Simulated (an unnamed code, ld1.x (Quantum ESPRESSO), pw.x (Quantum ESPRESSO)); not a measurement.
**Equation-of-state test of one TM potential (Hf (Z = 72))**

```
Element                 : hafnium (Hf)
Generator               : ld1.x (Quantum ESPRESSO) 7.5
Type                    : norm-conserving Troullier–Martins (Kleinman–Bylander form)
Functional              : LDA (PW92)
Relativity              : scalar-relativistic
Frozen core             : [Xe] 4f14
Valence charge          : 4
Reference configuration : 5d2 6s1.75 6p0.25
Partial waves           : 6s (bound): rc 2.65 bohr; 5d (bound): rc 2.35 bohr; 6p (bound): rc 3.35 bohr
Local potential         : the p channel
Core correction         : none
```

Crystal test: fcc Hf in pw.x 7.5, no spin, 13³ k-points, Fermi–Dirac smearing 0.01 Ry, cutoffs 40/160 Ry. The reference is all-electron LAPW (unnamed code) with the same functional, mesh and smearing; V0 and B0 come from Birch–Murnaghan fits to the pressures at five volumes. Errors are pseudo minus all-electron; Δ is the rms difference of the E(V) curves that follow from these fits, minima aligned, over ±6 % about the mean V0. Mesh and smearing are coarse, so the numbers serve the comparison and aren't converged zero-temperature values; the lattice is a test structure that the element need not adopt.

All-electron: a0 = 4.367 Å (V0 = 20.82 Å³/atom), B0 = 114.6 GPa.

How far does the potential miss the all-electron equation of state?

mean pressure error (GPa): +8.47. The pressure does not cross zero within the volumes sampled, so no fit is given. The largest radius (3.35 bohr) exceeds half the bond length (2.91 bohr), so the spheres overlap, which is one possible source of error among others. This is a poor potential for the solid.

| V (Å³/atom) | P all-electron (GPa) | P pseudo (GPa) |
| --- | --- | --- |
| 19.718 | 6.82 | 16.80 |
| 20.237 | 3.42 | 12.56 |
| 20.756 | 0.36 | 8.75 |
| 21.275 | -2.39 | 5.34 |
| 21.794 | -4.85 | 2.28 |

At the middle volume, how do free energy and pressure move when the wave cutoff is lowered (ecutrho kept at four times it)?

| cutoff (Ry) | shift of F (meV/atom) | shift of P (GPa) |
| --- | --- | --- |
| 18 | +480.1 | -12.22 |
| 24 | +41.4 | -2.02 |
| 32 | +0.6 | -0.04 |

The run at the middle volume (84 k-points, 6 iterations) took about 4.4 s on one core of a shared host (Neoverse-V1, 32 threads, 247 GiB, load 19).
